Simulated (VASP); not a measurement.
# A VASP study of CdS (Hawleyite) (LDA): structure first, properties next

What structure does CdS (Hawleyite) take at this level, and what are its properties? The steps: full relaxation (LDA), second relaxation, single point with fields (LDA), bands along the symmetry lines (LDA), density of states (LDA), electric field gradients (LDA), optical spectrum (LDA) and total energy, forces and stress (LDA), changed input. The start is a cell from a database of measured crystal structures.

Method: LDA; plane waves and PAW (Cd, S), in VASP 6.6.1.

### Step 1. The starting structure

Before any relaxation, the start is as follows. The structure is cubic, space group F-43m (No. 216). Conventional cell: a = 5.833 Å, b = 5.833 Å, c = 5.833 Å, α = 90.00°, β = 90.00°, γ = 90.00°. Nearest to Cd lie 4 S at 2.53 Å. Nearest to S lie 4 Cd at 2.53 Å. Farther neighbours and most contacts between anions are not listed.

Structure file:

```xyz
2
Lattice="0.0000 2.9165 2.9165 2.9165 0.0000 2.9165 2.9165 2.9165 0.0000" Properties=species:S:1:pos:R:3 pbc="T T T"
Cd    0.0000    0.0000    0.0000
S     1.4583    1.4583    1.4583
```

### Step 2. Full relaxation (LDA)

Properties are meant for the cell that this level of theory prefers, so cell and atoms are relaxed first (ISIF = 3) until forces and stress are small; EDIFFG sets the threshold. LDA, the lowest rung, knows the local density alone.

Contents of INCAR:

```
SYSTEM = CdS
PREC = Accurate
ENCUT = 400
EDIFF = 1E-06
NELM = 100
ISMEAR = 0
SIGMA = 0.05
LREAL = .FALSE.
ALGO = Normal
GGA = CA
NBANDS = 15
LORBIT = 11
LWAVE = .FALSE.
LCHARG = .FALSE.
KPAR = 2
IBRION = 2
NSW = 60
ISIF = 3
EDIFFG = -0.01
```

Contents of POSCAR:

```
CdS
1.0
    0.0000000000      2.9165000000      2.9165000000
    2.9165000000      0.0000000000      2.9165000000
    2.9165000000      2.9165000000      0.0000000000
Cd S
1 1
Direct
    0.0000000000      0.0000000000      0.0000000000
    0.2500000000      0.2500000000      0.2500000000
```

Contents of KPOINTS:

```
Automatic mesh
0
Gamma
6 6 6
0 0 0
```

The projector-augmented-wave data sets are Cd and S (LDA family, release 64).

Launch:

```
mpirun -np 2 vasp_std
```

The program printed:

```text
[banner, memory and clock lines left out]
running    2 mpi-ranks, on    1 nodes
 distrk:  each k-point on    1 cores,    2 groups
 distr:  one band on    1 cores,    1 groups

 POSCAR found type information on POSCAR CdS
 POSCAR found :  2 types and       2 ions
 LDA part: xc-table for (Slater(with rela. corr.)+CA(PZ))
 , standard interpolation
 POSCAR, INCAR and KPOINTS ok, starting setup
 FFT: planning ... GRIDC
 FFT: planning ... GRID_SOFT
 FFT: planning ... GRID
 WAVECAR not read
 entering main loop
       N       E                     dE             d eps       ncg     rms          rms(c)
DAV:   1     0.915757798242E+02    0.91576E+02   -0.77768E+03   496   0.880E+02
DAV:   2    -0.428298099943E+01   -0.95859E+02   -0.90333E+02   592   0.244E+02
DAV:   3    -0.788854351372E+01   -0.36056E+01   -0.35981E+01   564   0.492E+01
DAV:   4    -0.791034983379E+01   -0.21806E-01   -0.21804E-01   613   0.380E+00
DAV:   5    -0.791064331889E+01   -0.29349E-03   -0.29348E-03   571   0.411E-01    0.811E+00
DAV:   6    -0.742464362947E+01    0.48600E+00   -0.82578E-01   733   0.123E+01    0.641E+00
DAV:   7    -0.739862596593E+01    0.26018E-01   -0.15990E-01   550   0.301E+00    0.305E+00
DAV:   8    -0.739326900366E+01    0.53570E-02   -0.17516E-02   571   0.173E+00    0.233E-01
DAV:   9    -0.739281259302E+01    0.45641E-03   -0.20830E-03   599   0.728E-01    0.532E-02
DAV:  10    -0.739280502601E+01    0.75670E-05   -0.18506E-04   592   0.164E-01    0.588E-02
DAV:  11    -0.739281686351E+01   -0.11838E-04   -0.39063E-05   550   0.638E-02    0.131E-02
DAV:  12    -0.739281122515E+01    0.56384E-05   -0.19111E-05   739   0.596E-02    0.604E-03
DAV:  13    -0.739281136518E+01   -0.14002E-06   -0.13593E-06   439   0.880E-03
   1 F= -.73928114E+01 E0= -.73928114E+01  d E =-.739281E+01
 curvature:   0.00 expect dE= 0.000E+00 dE for cont linesearch  0.000E+00
 trial: gam= 0.00000 g(F)=  0.654E-48 g(S)=  0.396E-01 ort = 0.000E+00 (trialstep = 0.100E+01)
 search vector abs. value=  0.396E-01
 bond charge predicted
       N       E                     dE             d eps       ncg     rms          rms(c)
DAV:   1    -0.792876769884E+01   -0.53596E+00   -0.94332E+00   522   0.387E+01    0.507E+00
DAV:   2    -0.744546508224E+01    0.48330E+00   -0.11687E+00   557   0.180E+01    0.172E+00
DAV:   3    -0.740792692670E+01    0.37538E-01   -0.10539E-01   592   0.329E+00    0.135E+00
DAV:   4    -0.740402438166E+01    0.39025E-02   -0.62155E-03   508   0.817E-01    0.401E-01
DAV:   5    -0.740353215281E+01    0.49223E-03   -0.51362E-04   614   0.394E-01    0.166E-01
DAV:   6    -0.740353272263E+01   -0.56982E-06   -0.20793E-04   522   0.145E-01    0.461E-02
DAV:   7    -0.740353114378E+01    0.15789E-05   -0.70718E-06   585   0.315E-02    0.882E-03
DAV:   8    -0.740353078603E+01    0.35775E-06   -0.16906E-06   305   0.223E-02
   2 F= -.74035308E+01 E0= -.74035308E+01  d E =-.107194E-01
 trial-energy change:   -0.010719  1 .order   -0.009856   -0.039573    0.019861
 step:   0.6847(harm=  0.6658)  dis= 0.00000  next Energy=    -7.406635 (dE=-0.138E-01)
 bond charge predicted
       N       E                     dE             d eps       ncg     rms          rms(c)
DAV:   1    -0.745738968510E+01   -0.53859E-01   -0.95249E-01   529   0.127E+01    0.178E+00
DAV:   2    -0.741163907402E+01    0.45751E-01   -0.10443E-01   536   0.507E+00    0.663E-01
DAV:   3    -0.740727053981E+01    0.43685E-02   -0.10231E-02   606   0.118E+00    0.554E-01
DAV:   4    -0.740672697914E+01    0.54356E-03   -0.69744E-04   508   0.248E-01    0.109E-01
DAV:   5    -0.740668516596E+01    0.41813E-04   -0.10204E-04   613   0.173E-01    0.230E-02
DAV:   6    -0.740668508324E+01    0.82721E-07   -0.17755E-05   522   0.537E-02    0.162E-02
DAV:   7    -0.740668540090E+01   -0.31766E-06   -0.64440E-07   289   0.627E-03
   3 F= -.74066854E+01 E0= -.74066854E+01  d E =-.138740E-01
 curvature:  -0.33 expect dE=-0.170E-05 dE for cont linesearch -0.170E-05
 trial: gam=-0.01123 g(F)=  0.194E-46 g(S)=  0.511E-05 ort = 0.450E-03 (trialstep = 0.937E+00)
 search vector abs. value=  0.760E-09
 reached required accuracy - stopping structural energy minimisation
```

Elapsed: 7.6 s, on 2 MPI ranks of Intel Xeon 6975P-C (Granite Rapids), shared host; peak memory 0.26 GiB; 14 s of CPU time.

Lines that name or quote the potential files are left out of all logs, and their timing lines are given in words.

From OUTCAR (step 2):

```text
ion  position               nearest neighbor table
   1  0.000  0.000  0.000-   2 2.53   2 2.53   2 2.53   2 2.53
   2  0.250  0.250  0.250-   1 2.53   1 2.53   1 2.53   1 2.53

  LATTYP: Found a face centered cubic cell.
 ALAT       =     5.8330000000

 Subroutine GETGRP returns: Found 24 space group operations
 (whereof 24 operations were pure point group operations)

The static configuration has the point symmetry T_d .

 Found     16 irreducible k-points:

   k-points           NKPTS =     16   k-points in BZ     NKDIM =     16   number of bands    NBANDS=     15

   dimension x,y,z NGX =    28 NGY =   28 NGZ =   28
   dimension x,y,z NGXF=    56 NGYF=   56 NGZF=   56

   ENCUT  =  400.0 eV  29.40 Ry    5.42 a.u.   6.73  6.73  6.73*2*pi/ulx,y,z

   NELECT =      18.0000    total number of electrons

 k-points in reciprocal lattice and weights: Automatic mesh
   0.00000000  0.00000000  0.00000000       0.005
   0.16666667  0.00000000  0.00000000       0.037
   0.33333333  0.00000000  0.00000000       0.037
   0.50000000  0.00000000  0.00000000       0.019
   0.16666667  0.16666667  0.00000000       0.028
   0.33333333  0.16666667  0.00000000       0.111
   0.50000000  0.16666667  0.00000000       0.111
  -0.33333333  0.16666667  0.00000000       0.111
  -0.16666667  0.16666667  0.00000000       0.056
[...]
-0.33333333  0.33333333  0.16666667       0.111
  -0.33333333  0.50000000  0.16666667       0.056

 average (electrostatic) potential at core
       1 -39.8678       2 -89.5943

 E-fermi :   1.7082

 k-point     1 :       0.0000    0.0000    0.0000
  band No.  band energies     occupation
    ...
      5      -5.9282      2.00000
      6      -5.9282      2.00000
      7       1.4619      2.00000
      8       1.4619      2.00000
      9       1.4619      2.00000
     10       2.4302      0.00000
     11       7.8088      0.00000
     12       7.8088      0.00000
     13       7.8088      0.00000
     14      12.7386      0.00000
    ...

 k-point     2 :       0.1667    0.0000    0.0000
  band No.  band energies     occupation
    ...
      5      -5.9300      2.00000
      6      -5.9300      2.00000
      7      -0.1640      2.00000
      8       1.2351      2.00000
      9       1.2351      2.00000
     10       3.6470      0.00000
     11       7.4748      0.00000
     12       8.1465      0.00000
     13       8.1465      0.00000
     14      12.0843      0.00000
    ...

 k-point     3 :       0.3333    0.0000    0.0000
  band No.  band energies     occupation
    ...
      5      -5.9103      2.00000
      6      -5.9103      2.00000
      7      -2.1826      2.00000
      8       0.8260      2.00000
      9       0.8260      2.00000
     10       4.2747      0.00000
     11       8.0523      0.00000
     12       8.3833      0.00000
     13       8.3833      0.00000
     14      12.2501      0.00000
    ...

  Total       -0.0084036     -0.0084036     -0.0084036      0.0000000      0.0000000      0.0000000
  in kB       -0.2815605     -0.2815605     -0.2815605      0.0000000      0.0000000      0.0000000
  external PRESSURE =      -0.2815605 kB  Pullay stress =       0.0000000 kB

  energy-cutoff  :      400.00
  volume of cell :       47.82
      direct lattice vectors                 reciprocal lattice vectors
     0.000000000  2.880881973  2.880881973    -0.173557961  0.173557961  0.173557961
     2.880881973  0.000000000  2.880881973     0.173557961 -0.173557961  0.173557961
     2.880881973  2.880881973 -0.000000000     0.173557961  0.173557961 -0.173557961

 POSITION                                       TOTAL-FORCE (eV/Angst)
 -----------------------------------------------------------------------------------
      0.00000      0.00000      0.00000         0.000000      0.000000      0.000000
      1.44044      1.44044      1.44044        -0.000000     -0.000000     -0.000000
 -----------------------------------------------------------------------------------
    total drift:                                0.000000      0.000000      0.000000

  FREE ENERGIE OF THE ION-ELECTRON SYSTEM (eV)
  ---------------------------------------------------
  free  energy   TOTEN  =        -7.4066854009 eV

  energy  without entropy=       -7.4066854009  energy(sigma->0) =       -7.40668540

 reached required accuracy - stopping structural energy minimisation

 total charge
# of ion       s       p       d       tot
------------------------------------------
    1        0.449   0.357   9.552  10.358
    2        1.322   2.392   0.000   3.714
--------------------------------------------------
tot          1.770   2.749   9.552  14.072

[... 3 further parts left out ...]
```

CONTCAR:

```
CdS
   1.00000000000000
     0.0000000000000000    2.8808819729902853    2.8808819729902853
     2.8808819729902853    0.0000000000000000    2.8808819729902853
     2.8808819729902853    2.8808819729902853   -0.0000000000000000
  Cd              S
     1     1
Direct
     0.0000000000000000    0.0000000000000000    0.0000000000000000
     0.2500000000000000    0.2500000000000000    0.2500000000000000
```

The gap is read on the k-mesh alone, so it is an upper bound where the band edges lie off the mesh. The run keeps the 24 symmetry operations of its start, so it cannot find a distortion of lower symmetry.

Relaxation path:

| step | energy less that of the first step (eV) | largest force (eV/Å) | pressure (GPa) | volume (Å³) |
| --- | --- | --- | --- | --- |
| 1 | 0.0000 | 0.0000 | -2.39 | 49.62 |
| 2 | -0.0107 | 0.0000 | 1.26 | 47.01 |
| 3 | -0.0139 | 0.0000 | -0.03 | 47.82 |

| conventional cell, symmetrised | before | after | change |
| --- | --- | --- | --- |
| a (Å) | 5.833 | 5.762 | -1.2 % |
| b (Å) | 5.833 | 5.762 | -1.2 % |
| c (Å) | 5.833 | 5.762 | -1.2 % |
| volume (Å³/atom) | 24.81 | 23.91 | -3.6 % |

The relaxed structure:

```xyz
2
Lattice="0.0000 2.8809 2.8809 2.8809 0.0000 2.8809 2.8809 2.8809 0.0000" Properties=species:S:1:pos:R:3 pbc="T T T"
Cd    0.0000    0.0000    0.0000
S     1.4404    1.4404    1.4404
```

This step gave:

```
electrons                       : 18
bands                           : 15
irreducible k-points            : 16
symmetry operations             : 24
free energy (TOTEN)             : -7.407 eV
Fermi energy                    : 1.708 eV
pressure                        : -0.02816 GPa
metallic                        : no
valence top at k                : 0, 0, 0
conduction bottom at k          : 0, 0, 0
least direct gap at k           : 0, 0, 0
SCF cycles over all ionic steps : 28
gap on the k-mesh               : 0.9683 eV
least direct gap on the k-mesh  : 0.9683 eV
```

It ends with forces that vanish by symmetry and a pressure of -0.03 GPa. The volume lies -3.6 % from that of the database's start, which holds the thermal and zero-point expansion of its experiment. LDA is known to overbind.

### Step 3. Second relaxation

A relaxation keeps the plane waves of the cell it began with, so it is repeated from the new cell, on a basis made for it.

INCAR is that of step 2.

Contents of POSCAR:

```
CdS
1.0
    0.0000000000      2.8808819730      2.8808819730
    2.8808819730      0.0000000000      2.8808819730
    2.8808819730      2.8808819730      0.0000000000
Cd S
1 1
Direct
    0.0000000000      0.0000000000      0.0000000000
    0.2500000000      0.2500000000      0.2500000000
```

KPOINTS is that of step 2.

Launch:

```
mpirun -np 2 vasp_std
```

The program printed:

```text
[... set-up lines as in an earlier step ...]
 entering main loop
       N       E                     dE             d eps       ncg     rms          rms(c)
DAV:   1     0.971880576207E+02    0.97188E+02   -0.79957E+03   504   0.896E+02
DAV:   2    -0.432983512585E+01   -0.10152E+03   -0.97006E+02   592   0.250E+02
DAV:   3    -0.789879071091E+01   -0.35690E+01   -0.35642E+01   571   0.497E+01
DAV:   4    -0.791883711357E+01   -0.20046E-01   -0.20045E-01   592   0.371E+00
DAV:   5    -0.791909360156E+01   -0.25649E-03   -0.25648E-03   592   0.390E-01    0.881E+00
DAV:   6    -0.743435086229E+01    0.48474E+00   -0.81405E-01   712   0.127E+01    0.686E+00
DAV:   7    -0.740729657837E+01    0.27054E-01   -0.17174E-01   620   0.313E+00    0.317E+00
DAV:   8    -0.740229027583E+01    0.50063E-02   -0.19093E-02   515   0.184E+00    0.261E-01
DAV:   9    -0.740183453769E+01    0.45574E-03   -0.22997E-03   641   0.791E-01    0.529E-02
DAV:  10    -0.740181955550E+01    0.14982E-04   -0.19704E-04   543   0.183E-01    0.553E-02
DAV:  11    -0.740183016714E+01   -0.10612E-04   -0.39629E-05   599   0.653E-02    0.160E-02
DAV:  12    -0.740182556344E+01    0.46037E-05   -0.19136E-05   697   0.613E-02    0.647E-03
DAV:  13    -0.740182563000E+01   -0.66560E-07   -0.12372E-06   418   0.950E-03
   1 F= -.74018256E+01 E0= -.74018256E+01  d E =-.740183E+01
 curvature:   0.00 expect dE= 0.000E+00 dE for cont linesearch  0.000E+00
 trial: gam= 0.00000 g(F)=  0.128E-46 g(S)=  0.152E-04 ort = 0.000E+00 (trialstep = 0.100E+01)
 search vector abs. value=  0.152E-04
 reached required accuracy - stopping structural energy minimisation
```

Wall time 3.6 s (2 MPI ranks); peak memory 0.25 GiB.

From OUTCAR (step 3):

```text
  LATTYP: Found a face centered cubic cell.
 ALAT       =     5.7617639460

The static configuration has the point symmetry T_d .

 Found     16 irreducible k-points:

   ENCUT  =  400.0 eV  29.40 Ry    5.42 a.u.   6.64  6.64  6.64*2*pi/ulx,y,z

   NELECT =      18.0000    total number of electrons

 E-fermi :   1.7096

 k-point     1 :       0.0000    0.0000    0.0000
  band No.  band energies     occupation
    ...
      5      -5.9283      2.00000
      6      -5.9283      2.00000
      7       1.4618      2.00000
      8       1.4618      2.00000
      9       1.4618      2.00000
     10       2.4299      0.00000
     11       7.8087      0.00000
     12       7.8087      0.00000
     13       7.8087      0.00000
     14      12.7385      0.00000
    ...

 k-point     2 :       0.1667    0.0000    0.0000
  band No.  band energies     occupation
    ...
      5      -5.9297      2.00000
      6      -5.9297      2.00000
      7      -0.1641      2.00000
      8       1.2351      2.00000
      9       1.2351      2.00000
     10       3.6469      0.00000
     11       7.4747      0.00000
     12       8.1464      0.00000
     13       8.1464      0.00000
     14      12.0846      0.00000
    ...

  Total       -0.0144902     -0.0144902     -0.0144902      0.0000000     -0.0000000      0.0000000
  in kB       -0.4854893     -0.4854893     -0.4854893      0.0000000     -0.0000000      0.0000000
  external PRESSURE =      -0.4854893 kB  Pullay stress =       0.0000000 kB

  energy-cutoff  :      400.00
  volume of cell :       47.82
      direct lattice vectors                 reciprocal lattice vectors
     0.000000000  2.880881973  2.880881973    -0.173557961  0.173557961  0.173557961
     2.880881973  0.000000000  2.880881973     0.173557961 -0.173557961  0.173557961
     2.880881973  2.880881973  0.000000000     0.173557961  0.173557961 -0.173557961

 POSITION                                       TOTAL-FORCE (eV/Angst)
 -----------------------------------------------------------------------------------
      0.00000      0.00000      0.00000        -0.000000     -0.000000     -0.000000
      1.44044      1.44044      1.44044         0.000000      0.000000      0.000000
 -----------------------------------------------------------------------------------
    total drift:                                0.000000      0.000000      0.000000

  FREE ENERGIE OF THE ION-ELECTRON SYSTEM (eV)
  ---------------------------------------------------
  free  energy   TOTEN  =        -7.4018256300 eV

  energy  without entropy=       -7.4018256300  energy(sigma->0) =       -7.40182563

 total charge
# of ion       s       p       d       tot
------------------------------------------
    1        0.449   0.357   9.550  10.356
    2        1.322   2.392   0.000   3.714
--------------------------------------------------
tot          1.771   2.749   9.550  14.070

[... 5 parts as in an earlier step ...]

[... 6 further parts left out ...]
```

CONTCAR:

```
CdS
   1.00000000000000
     0.0000000000000000    2.8808819730000002    2.8808819730000002
     2.8808819730000002    0.0000000000000000    2.8808819730000002
     2.8808819730000002    2.8808819730000002    0.0000000000000000
  Cd              S
     1     1
Direct
     0.0000000000000000    0.0000000000000000    0.0000000000000000
     0.2500000000000000    0.2500000000000000    0.2500000000000000
```

Little changed from the start: no atom moved by 0.005 Å and no cell edge by 0.1 %.

This step gave:

```yaml
free_energy_toten: -7.402 eV
fermi_energy: 1.710 eV
pressure: -0.04855 GPa
scf_cycles_over_all_ionic_steps: 13
gap_on_the_k_mesh: 0.9681 eV
least_direct_gap_on_the_k_mesh: 0.9681 eV
```

It ends with forces that vanish by symmetry and a pressure of -0.05 GPa. The volume moved by under 0.01 %: the run met its threshold at the first step.

(Part 1 of 4 ends here.)

[Lines on the potential files, build, host, timing and source positions are cut from VASP's logs without a mark.]

[Logs are printed without paths, hosts, clocks, repeated set-up lines and the standing remarks that a program may print on its own settings, such as how far it seeks lower states.]

[Hosts, paths, dates, database ids (printed as entryN), source tags and the programs' standing remarks are cut or masked in the printed files.]

[A measured line is paired with the nearest computed mode of its activity, which favours agreement.]

[In band tables of VASP the shares of atoms and orbitals are scaled to a sum of 1 inside the atoms' spheres.]
